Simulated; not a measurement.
An input:

```yaml
crystal:
  lattice:
    - [2.2656737714, 0.0, 0.0]
    - [-1.1328368857, 1.9621310427, 0.0]
    - [0.0, 0.0, 3.5587036811]
  atoms:
    - { symbol: Be, position: [0.3333333333, 0.6666666667, 0.25] }
    - { symbol: Be, position: [0.6666666667, 0.3333333333, 0.75] }
hamiltonian:
  xc: pbe
  pseudopotentials:
    kind: paw_fr
    paw:
      Be: "pseudopotentials/Be.paw"
basis:
  ecutwfc: 420
  fft_grid_basis: typed
kpoints:
  mp_grid: { grid: [16, 16, 9], shift: [0, 0, 0] }
magnetization:
  noncollinear: true
  spin_orbit: true
scf:
  occupations: { method: fermi_dirac, width: 0.1 }
```

and its output:

```
Engine: dft, x86_64-unknown-linux-gnu
Pseudopotentials: kind: paw_fr
Pseudopotential: Be, paw_fr, valence charge 2, recommended cutoff 420 eV (normal) 
Functional definition: PBE
  parameter kappa = 0.804
  parameter beta = 0.06672455060314922
  exchange = pbe_x(kappa = kappa, mu = beta*pi^2/3)
  correlation = pbe_c(beta = beta)
non-collinear run that drives no moment, with spin-orbit: no starting moment large enough to seed its density (crystal.atoms[].spin), no starting occupations that ask for one, no magnetisation constraint and no magnetic field, so the semilocal B_xc is pinned to zero
Crystal: 2 atoms, lattice volume = 15.820 Å³
Basis set: ecut = 420 eV, 311 PW (Γ)
Bands: 12, of which v1, the nominal top of the filled ones, is band 4 counted from 1 (3 counted from 0)
Symmetry: 24 space group operations + 24 with time reversal
Magnetic group: BNS 194.264 (UNI 1494), of the structure as read, at distance tolerance 2.5e-5 Å
k-points: 150 of 2304
Projection manifold: j_resolved (fully-relativistic pseudo-atomic orbitals)
Non-local potential: Be, projectors of the file, l = 0: 2, l = 1: 4, l = 2: 2
PAW form: soft (Blöchl's): semilocal exchange-correlation on the pseudo side does not see the compensation charge
PAW one-centre angular grid: Be, 110 points (default); XC on 64 Gauss nodes
Initial density: superposition of atomic densities (chi_scale 0.1, normalization cell)
Initial wavefunctions: pseudopotential atomic-orbital guess
Functional: x = pbe(κ = 0.804, μ = 0.2195149727645171), c = pbe(β = 0.06672455060314922)
SCF iter   1: F=—  HF=-185.578269 eV  |F-HF|=—  |Δ(HF+E_count)|=         —  Δρ=1.42e-2  dr2=2.40e-2  dr2_m=0.00e0 (ungated)  ethr=3.10e-3  |M|=0.00e0 ∫|m|=0.00e0 μB  |m|>n=0.0e0 m-floor=0.0e0 τ_xc=0.0e0  β_m=0.30  ⟨swp⟩=4.8  Hψ=5140  notcnv=0  defer=24
SCF iter   2: F=—  HF=-185.553654 eV  |F-HF|=—  |Δ(HF+E_count)|=   2.46e-2  Δρ=1.09e-2  dr2=1.43e-2  dr2_m=0.00e0 (ungated)  ethr=6.01e-4  |M|=0.00e0 ∫|m|=0.00e0 μB  |m|>n=0.0e0 m-floor=0.0e0 τ_xc=0.0e0  β_m=0.65  ⟨swp⟩=1.0  Hψ=1500  notcnv=0  defer=70
SCF iter   3: F=—  HF=-185.534153 eV  |F-HF|=—  |Δ(HF+E_count)|=   1.95e-2  Δρ=8.32e-4  dr2=9.01e-5  dr2_m=0.00e0 (ungated)  ethr=3.57e-4  |M|=0.00e0 ∫|m|=0.00e0 μB  |m|>n=0.0e0 m-floor=0.0e0 τ_xc=0.0e0  β_m=0.79  ⟨swp⟩=1.0  Hψ=725  notcnv=0  defer=70
SCF iter   4: F=—  HF=-185.534108 eV  |F-HF|=—  |Δ(HF+E_count)|=   4.45e-5  Δρ=6.48e-5  dr2=4.69e-7  dr2_m=0.00e0 (ungated)  ethr=2.25e-6  |M|=0.00e0 ∫|m|=0.00e0 μB  |m|>n=0.0e0 m-floor=0.0e0 τ_xc=0.0e0  β_m=0.81  ⟨swp⟩=1.0  Hψ=726  notcnv=0  defer=70
SCF iter   5: F=-185.534108 eV  HF=-185.534108 eV  |F-HF|=6.00e-9  |Δ(HF+E_count)|=   4.13e-7  Δρ=8.73e-6  dr2=8.51e-9  dr2_m=0.00e0 (ungated)  ethr=2.50e-9  |M|=0.00e0 ∫|m|=0.00e0 μB  |m|>n=0.0e0 m-floor=0.0e0 τ_xc=0.0e0  ⟨swp⟩=2.0  Hψ=1514  notcnv=0
SCF 1 converged in 5 iterations: F = -185.534108 eV  dr2 = 8.51e-9
SCF converged after 5 iterations
Magnetization: |M| = 0.0000 μB,  M = (+0.0000, +0.0000, +0.0000) μB
Absolute magnetization: 0.0000 μB (∫|m|)
  site 0: m = (+0.0000, +0.0000, +0.0000) μB, |m| = 0.0000 μB  (R = 0.91 Å)
  site 1: m = (+0.0000, +0.0000, +0.0000) μB, |m| = 0.0000 μB  (R = 0.91 Å)
Free energy (F): -185.534108 eV
Harris-Foulkes:  -185.534108 eV  (|F-HF|=6.00e-9)
Internal energy: -185.531007 eV  (E = F + TS)
E sigma→0 (E₀):  -185.532557 eV
Entropy (-TS):   -0.003101 eV (-1.551 meV/atom)
Fermi energy:    8.079586 eV
--- Per-component energies (eV) ---
  E_band       = 12.261783
  E_kinetic    = 42.058435
  E_local      = 5.663585  (includes V_loc(G=0)·N_el)
  E_nonlocal   = 8.887196
  E_hartree    = 0.082502
  E_xc         = -39.598067
  E_vxc        = -41.658082  (∫ρ·V_xc dr)
  E_paw        = -119.152269  (= ΣΔE_a)
  E_vpaw       = -2.854427  (= ΣTr[D̂ρ^β])
  E_aug_tail   = -0.000001  (compensation charges beyond the density's cutoff)
  E_ewald      = -83.472388
  E_smearing   = -0.003101  (= −TS)
  E_closure    = 0.000000  (closes the sum)
  Σ components = -185.534108   (vs F -185.534108, Δ=0.00e0)
```

The run behind this (2 atoms in its input) took 4.1 s (wall time) on one thread (processor not recorded). The program was a development build.
